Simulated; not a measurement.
Migration: Na started in the widest void in zincblende HgS, 65 atoms, charge +1

Method: DFT, PBEsol, PAW, plane waves.

Command:

```sh
dft run in.yaml --threads 8 --pin off --max-ram 118750MiB --runs-dir r --events-out ev --progress --plain --backend cuda --devices 0, --max-vram 170GiB
```

The input less its lattice and atoms:

```yaml
crystal:
  symmetry: { detect: false }
kpoints:
  mp_grid: { grid: [1, 1, 1], shift: [0.25, 0.25, 0.25] }
hamiltonian:
  xc: pbesol
total_charge: 1
scf:
  occupations: { method: fermi_dirac, width: 0.01 }
neb:
  images: 5
  f_tol: 0.06
  max_iterations: 90
  relax_end_points: true
```

First end, relaxed:

```xyz
65
Lattice="11.7541 0.0000 0.0000 0.0000 11.7541 0.0000 0.0000 0.0000 11.7541" Properties=species:S:1:pos:R:3 pbc="T T T"
Hg    0.0228    0.0249    0.0232
Hg   11.7246   11.7266    5.8314
Hg   11.7251    5.8293   11.7263
Hg    0.0277    5.8415    5.9069
Hg    5.8298   11.7213   11.7295
Hg    5.9071    0.0268    5.8448
Hg    5.8448    5.9097    0.0231
Hg    6.0511    6.0247    6.0651
Hg    2.9936    2.9394    0.0509
Hg    2.9969    2.4614    6.1361
Hg    3.0490    8.8444   11.7108
Hg    2.9810    8.7914    5.8993
Hg    8.9169    2.9604   11.6926
Hg    8.7712    2.9266    5.8453
Hg    8.8279    8.8073    0.0077
Hg    8.8934    8.8319    5.8372
Hg    2.9385    0.0472    2.9951
Hg    2.9611   11.6959    8.9165
Hg    2.4819    6.1604    3.0104
Hg    2.9297    5.8472    8.7686
Hg    8.8458   11.7097    3.0576
Hg    8.8063    0.0051    8.8286
Hg    8.7885    5.8995    2.9849
Hg    8.8323    5.8425    8.8952
Hg    0.0522    3.0019    2.9367
Hg   11.7062    3.0592    8.8448
Hg   11.6917    8.9167    2.9609
Hg    0.0051    8.8299    8.8072
Hg    6.1482    3.0082    2.4588
Hg    5.8966    2.9788    8.7951
Hg    5.8443    8.7662    2.9349
Hg    5.8360    8.8952    8.8340
S     1.4747    1.4749    1.4763
S     1.3348    1.3583    7.4776
S     1.3547    7.4734    1.3395
S     1.4596    7.3440    7.3386
S     7.4764    1.3358    1.3567
S     7.3377    1.4616    7.3445
S     7.3428    7.3386    1.4620
S     7.4402    7.4440    7.4418
S     4.3445    4.4868    1.5255
S     4.3917    4.3728    7.2685
S     4.3948   10.2904    1.4998
S     4.3942   10.3184    7.3192
S    10.2679    4.4145    1.4901
S    10.2264    4.4096    7.3147
S    10.2499   10.3146    1.4478
S    10.2758   10.2869    7.3491
S     4.4850    1.5259    4.3420
S     4.4138    1.4881   10.2746
S     4.3848    7.2649    4.4060
S     4.4053    7.3164   10.2292
S    10.2972    1.4996    4.3944
S    10.3128    1.4477   10.2491
S    10.3169    7.3182    4.3959
S    10.2881    7.3509   10.2789
S     1.5291    4.3477    4.4822
S     1.4980    4.3959   10.2945
S     1.4885   10.2700    4.4149
S     1.4467   10.2518   10.3127
S     7.2664    4.3933    4.3793
S     7.3190    4.3958   10.3160
S     7.3147   10.2298    4.4077
S     7.3494   10.2768   10.2878
Na    4.3612    4.3560    4.3578
```

The last end differs by the jump below and was relaxed too.

Atom 65 (Na) jumps. The converged band:

| image | path length (Å) | energy (eV) | x of the mover (Å) | y (Å) | z (Å) |
| --- | --- | --- | --- | --- | --- |
| 0 | 0.00 | 0.000 | 4.361 | 4.356 | 4.358 |
| 1 | 0.60 | 0.058 | 4.202 | 4.202 | 4.203 |
| 2 | 1.20 | 0.264 | 3.915 | 3.915 | 3.916 |
| 3 | 1.80 | 0.394 | 3.580 | 3.581 | 3.582 |
| 4 | 2.47 | 0.257 | 3.236 | 3.236 | 3.237 |
| 5 | 3.13 | 0.129 | 3.026 | 3.027 | 3.027 |
| 6 | 3.80 | 0.098 | 2.950 | 2.951 | 2.952 |

Highest image (3):

```
Hg S Na
1.0
    11.75409    0.00000    0.00000
     0.00000   11.75409    0.00000
     0.00000    0.00000   11.75409
Hg S Na
32 32 1
Direct
  0.00825 0.00826 0.00833
  0.99593 0.99571 0.49648
  0.99572 0.49645 0.99600
  0.99126 0.50933 0.51211
  0.49641 0.99594 0.99577
  0.51203 0.99129 0.50939
  0.50930 0.51203 0.99136
  0.49540 0.49545 0.49549
  0.26133 0.25145 0.00122
  0.27106 0.20119 0.53378
  0.25999 0.74842 0.99868
  0.25532 0.74971 0.50268
  0.76155 0.24751 0.99273
  0.74897 0.24561 0.49714
  0.75531 0.75136 0.99952
  0.75001 0.74606 0.50243
  0.25143 0.00117 0.26142
  0.24749 0.99265 0.76162
  0.20114 0.53370 0.27114
  0.24557 0.49707 0.74906
  0.74839 0.99861 0.26005
  0.75134 0.99946 0.75541
  0.74970 0.50262 0.25539
  0.74603 0.50234 0.75010
  0.00112 0.26134 0.25151
  0.99861 0.25998 0.74847
  0.99263 0.76156 0.24758
  0.99943 0.75534 0.75142
  0.53368 0.27106 0.20125
  0.50262 0.25533 0.74977
  0.49706 0.74900 0.24564
  0.50234 0.75001 0.74611
  0.13165 0.13169 0.13173
  0.11426 0.11360 0.63439
  0.11359 0.63434 0.11433
  0.12484 0.62827 0.62745
  0.63431 0.11427 0.11367
  0.62738 0.12487 0.62833
  0.62827 0.62738 0.12493
  0.61953 0.61954 0.61961
  0.37803 0.38889 0.11673
  0.37042 0.37024 0.62229
  0.37212 0.87692 0.12604
  0.37308 0.87584 0.62739
  0.87128 0.37610 0.12446
  0.86824 0.37444 0.62345
  0.87164 0.88256 0.12213
  0.87119 0.87329 0.62448
  0.38888 0.11666 0.37812
  0.37606 0.12441 0.87134
  0.37022 0.62222 0.37047
  0.37443 0.62337 0.86834
  0.87688 0.12597 0.37221
  0.88255 0.12206 0.87171
  0.87581 0.62732 0.37316
  0.87325 0.62441 0.87126
  0.11663 0.37805 0.38896
  0.12596 0.37213 0.87697
  0.12440 0.87127 0.37615
  0.12203 0.87165 0.88263
  0.62217 0.37044 0.37030
  0.62731 0.37309 0.87591
  0.62336 0.86826 0.37452
  0.62440 0.87119 0.87333
  0.30462 0.30465 0.30473
```

Task: What are the barriers forward and back?

Result: 0.394 eV forward and 0.296 eV back, at the single k point (¼, ¼, ¼) without its symmetry partners and without charge corrections. The two differ because the ends are different sites or relaxed into different distortions; from the lower end the barrier is the larger one. The one k point singles out an axis, so the ends can be distorted along it and jumps that symmetry makes equal can differ. The highest image climbed; that it is a first-order saddle isn't proved.

Time: 32 s of wall time on one NVIDIA GB200 with 8 processor threads, on a host shared with other runs; peak host memory 3.2 GiB.
